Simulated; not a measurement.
input.yaml

```yaml
crystal:
  lattice:
    - [3.3749600568, 0.0, 0.0]
    - [-1.6874800284, 2.922801146, 0.0]
    - [0.0, 0.0, 5.5113097728]
  atoms:
    - { symbol: Sb, position: [0.3333333333, 0.6666666667, 0.25] }
    - { symbol: Sb, position: [0.6666666667, 0.3333333333, 0.75] }
hamiltonian:
  xc: r2scan
  pseudopotentials:
    kind: paw
    paw:
      Sb: "pseudopotentials/Sb.paw"
basis:
  ecutwfc: 500
  fft_grid_basis: typed
kpoints:
  mp_grid: { grid: [11, 11, 6], shift: [0, 0, 0] }
magnetization:
  spin_polarized: false
scf:
  occupations: { method: fermi_dirac, width: 0.1 }
relax:
  max_steps: 60
  f_tol: 0.01
  cell: {}
output:
  write_density: true
  write_potential: true
  elf: true
  volumetric_format: npy
```

and its output:

```
Engine: dft, x86_64-unknown-linux-gnu
Pseudopotentials: kind: paw
Pseudopotential: Sb, paw, valence charge 15, recommended cutoff 500 eV (meta_gga) 
Functional definition: r2SCAN
  parameter k0 = 0.174
  parameter k1 = 0.065
  parameter a1 = 4.9479
  exchange = r2scan_x(k0 = k0, k1 = k1, a1 = a1)
  correlation = r2scan_c
Crystal: 2 atoms, lattice volume = 54.365 Å³
Basis set: ecut = 500 eV, 1389 PW (Γ), exchange–correlation on 100×100×180 points (64 copies of the dense FFT grid, shifted against one another)
Bands: 19, of which v1, the nominal top of the filled ones, is band 15 counted from 1 (14 counted from 0)
Symmetry: 24 space group operations
Space group: P63/mmc (ITA 194), of the structure as read, at distance tolerance 3.8e-5 Å
k-points: 64 of 726
Non-local potential: Sb, projectors of the file, l = 0: 2, l = 1: 2, l = 2: 2, l = 3: 2
PAW form: soft (Blöchl's): semilocal exchange-correlation on the pseudo side does not see the compensation charge
PAW frozen core: Sb, regenerated for the run's functional (the file was generated under x = pbe(κ = 0.804, μ = 0.2195149727645171), c = pbe(β = 0.06672455060314922))
PAW one-centre angular grid: Sb, 590 points (default); XC on 160 Gauss nodes
Initial density: superposition of atomic densities (neutral atoms: chi_scale 0, normalization atom), corrected by the library's trained network
Initial wavefunctions: pseudopotential atomic-orbital guess
Functional: x = r2scan, c = r2scan; τ floored in thin density (d = 2e-4 eV/Å³)
SCF iter   1: F=—  HF=-12997.418877 eV  |F-HF|=—  |Δ(HF+E_count)|=         —  Δρ=4.92e-3  dr2=4.78e-3  dr2_τ=4.15e-4  ethr=1.77e-3  ⟨swp⟩=5.7  Hψ=6086  notcnv=0
SCF iter   2: F=—  HF=-12997.435455 eV  |F-HF|=—  |Δ(HF+E_count)|=   1.66e-2  Δρ=2.50e-3  dr2=1.55e-3  dr2_τ=2.56e-5  ethr=1.59e-5  ⟨swp⟩=2.0  Hψ=2935  notcnv=0  defer=7
SCF iter   3: F=—  HF=-12997.437031 eV  |F-HF|=—  |Δ(HF+E_count)|=   1.58e-3  Δρ=8.80e-4  dr2=2.55e-4  dr2_τ=1.08e-5  ethr=5.15e-6  ⟨swp⟩=2.0  Hψ=1521  notcnv=0  defer=7
SCF iter   4: F=—  HF=-12997.437291 eV  |F-HF|=—  |Δ(HF+E_count)|=   2.60e-4  Δρ=1.90e-4  dr2=1.60e-5  dr2_τ=2.23e-7  ethr=8.49e-7  ⟨swp⟩=2.0  Hψ=1541  notcnv=0  defer=7
SCF iter   5: F=—  HF=-12997.437310 eV  |F-HF|=—  |Δ(HF+E_count)|=   1.89e-5  Δρ=6.01e-5  dr2=1.65e-6  dr2_τ=4.83e-8  ethr=5.32e-8  ⟨swp⟩=2.0  Hψ=1532  notcnv=0  defer=7
SCF iter   6: F=-12997.437311 eV  HF=-12997.437311 eV  |F-HF|=1.15e-8  |Δ(HF+E_count)|=   1.13e-6  Δρ=1.08e-5  dr2=6.38e-8  dr2_τ=9.16e-10  ethr=3.33e-10  ⟨swp⟩=7.1  Hψ=8067  notcnv=0
SCF 1 converged in 6 iterations: F = -12997.437311 eV  dr2 = 6.38e-8
...
SCF iter   4: F=—  HF=-12997.439983 eV  |F-HF|=—  |Δ(HF+E_count)|=  4.69e-10  Δρ=6.61e-7  dr2=1.49e-10  dr2_τ=7.86e-12  ethr=1.98e-12  ⟨swp⟩=2.0  Hψ=1546  notcnv=0
SCF iter   5: F=-12997.439983 eV  HF=-12997.439983 eV  |F-HF|=1.09e-11  |Δ(HF+E_count)|=  1.13e-10  Δρ=1.43e-7  dr2=9.49e-12  dr2_τ=9.49e-13  ethr=1.00e-12  ⟨swp⟩=4.5  Hψ=6180  notcnv=0
SCF 5 converged in 5 iterations: F = -12997.439983 eV  dr2 = 9.49e-12
relax step   5: F+E_penalty+E_count = -12997.43998252 eV  Δ(F+E_penalty+E_count) = +1.150e-5 eV  max|allowed force component| = 7.517e-17 eV/Å  Δτ_max = 0.0000 Å  P = +0.000 GPa  Ω = 54.103 Å³  stress off target by 2.48e-4 GPa  SCF on the basis re-selected at this cell (its energy is not comparable with the rows above)  (5 SCF iters)
basis re-selected at this cell: Δ(F+E_penalty+E_count) = +1.150e-5 eV, ΔP = -0.000 GPa vs the last step (what re-selecting the basis moved, of the pressure what is left beyond the Pulay correction that the steps carried, after the strain that the cell walked since its last selection, with what the two solves' SCF thresholds leave and, on support functions, any second-order correction that the steps lacked; it is no measure of the basis error at this ecutwfc). This SCF's stress stands 2.48e-4 GPa from its target on what of the cell is left free (relax.cell.stress_tol is 5.00e-2 GPa) and its largest allowed force component is 7.52e-17 eV/Å (relax.f_tol is 1.00e-2 eV/Å): within both
SCF converged after 5 iterations
Free energy (F): -12997.439983 eV
Harris-Foulkes:  -12997.439983 eV  (|F-HF|=1.09e-11)
Internal energy: -12997.409039 eV  (E = F + TS)
E sigma→0 (E₀):  -12997.424511 eV
Entropy (-TS):   -0.030943 eV (-15.472 meV/atom)
Fermi energy:    11.613458 eV
--- Per-component energies (eV) ---
  E_band       = -312.128539
  E_kinetic    = 411.241776
  E_local      = -2875.214092  (includes V_loc(G=0)·N_el)
  E_nonlocal   = 724.328553
  E_hartree    = 1314.232661
  E_xc         = -254.246034
  E_vxc        = -205.460987  (∫ρ·V_xc dr)
  E_paw        = -9201.732355  (= ΣΔE_a)
  E_vpaw       = -1009.627308  (= ΣTr[D̂ρ^β])
  E_aug_tail   = -0.000001  (compensation charges beyond the density's cutoff)
  E_vtau       = 14.138391  (kinetic-family band-sum trace: ∫τ·v_τ [+ j·A + Jᵃ·Aᵃ] dr)
  E_ewald      = -3117.031620
  E_core_change = 1.012074  (= ΣΔE_core)
  E_smearing   = -0.030943  (= −TS)
  E_closure    = 0.000000  (closes the sum)
  Σ components = -12997.439983   (vs F -12997.439983, Δ=0.00e0)
--- Forces (eV/Å), atoms counted from 1 ---
  atom   1  Sb     0.00000000    -0.00000000     0.00000000
  atom   2  Sb    -0.00000000     0.00000000     0.00000000
  max |Σ_I F_I| component: 6.94e-18 eV/Å
--- Stress (GPa, compression-positive) ---
        0.000248       0.000000       0.000000
       -0.000000       0.000248       0.000000
        0.000000       0.000000      -0.000035
  P = ⅓ Tr σ = 0.0002 GPa (0.002 kbar)
--- Band table (eV; the first three rows and the last of 64) ---
  k-point 0: bands = ["-18.6399", "-18.6287", "-18.6287", "-18.6277", "-18.6245", "-18.6245", "-18.6063", "-18.6063", "-18.5567", "-18.5567", "-1.9915", "1.8349", "5.4045", "15.4943", "15.4943", "16.9357", "17.1656", "17.1656", "20.2117"]
  k-point 1: bands = ["-18.6390", "-18.6310", "-18.6310", "-18.6284", "-18.6259", "-18.6259", "-18.6004", "-18.6004", "-18.5589", "-18.5589", "-1.8504", "1.2313", "6.2946", "15.5532", "15.5988", "15.5988", "17.0580", "17.0580", "20.3149"]
  k-point 2: bands = ["-18.6366", "-18.6331", "-18.6331", "-18.6305", "-18.6291", "-18.6291", "-18.5884", "-18.5884", "-18.5655", "-18.5655", "-1.4295", "0.1900", "8.1877", "13.0501", "15.8931", "15.8931", "16.7479", "16.7479", "20.6251"]
  k-point 63: bands = ["-18.6366", "-18.6366", "-18.6056", "-18.6056", "-18.5972", "-18.5972", "-18.5735", "-18.5735", "-18.5526", "-18.5526", "3.4037", "3.4037", "6.8869", "6.8869", "8.5665", "8.5665", "14.4352", "14.4352", "19.1826"]
--- Relaxed structure (4 steps of the walk, 4 accepted, 1 SCFs on fresh bases) ---
  F+E_penalty+E_count = -12997.43998252 eV   max|allowed force component| = 7.517e-17 eV/Å   (the final SCF, on the basis selected at the relaxed cell)
  cell:  # Å, volume = 54.1035 Å³
    - [3.349088517990645, 0.0, 0.0]
    - [-1.6745442589953226, 2.900395736102676, 0.0]
    - [0.0, 0.0, 5.569820760794967]
  atoms:
    - { symbol: Sb, position: [0.3333333333333333, 0.6666666666666666, 0.25] }
    - { symbol: Sb, position: [0.6666666666666666, 0.3333333333333333, 0.7499999999999999] }
```

Command:

```sh
dft run input.yaml --threads 1 --pin off --max-ram 3584MiB --backend cpu --events-out ev --progress --plain --runs-dir out
```

On 1 thread of Intel(R) Xeon(R) Platinum 8259CL CPU @ 2.50GHz (Skylake/Cascade Lake) (shared host) this took about 53 s of wall time and 53 s of CPU time.
